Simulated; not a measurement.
Tubes are rolled from the relaxed ZnSe monolayer (P3m1, bond 2.37 Å, gap on the mesh 1.81 eV), with Zn inside where it is buckled; atoms and period are relaxed, and energies count from the flat sheet.

The calculation used DFT PBE, scalar-relativistic, plane waves, PAW.

Cutoff 420 eV, Gaussian smearing of 0.05 eV, energies at zero smearing, symmetry of each start kept, no spin polarisation.

```json
{"start": "(4,4)", "atoms": "16", "k mesh": "1×1×11", "excess energy (meV/atom)": "-61.7", "period (Å)": "3.984", "mean diameter (Å)": "9.08", "gap on the mesh (eV)": "2.14", "highest filled level or Fermi level under vacuum (eV)": "5.78"}
{"start": "(5,0)", "atoms": "20", "k mesh": "1×1×7", "excess energy (meV/atom)": "-69.0", "period (Å)": "6.741", "mean diameter (Å)": "6.73", "gap on the mesh (eV)": "2.32", "highest filled level or Fermi level under vacuum (eV)": "5.80"}
```

The gap is read on a mesh, which can miss the band edges, so it can be too wide.

Time and hardware: 3 timed runs behind this (PBE cell relaxation; inputs of 2 to 20 atoms) took 6.4 s to 7.9 min of wall time each, on 4 threads of various AMD EPYC and Arm Neoverse processors. The hosts were shared, so the times are rough. The program was a development build.
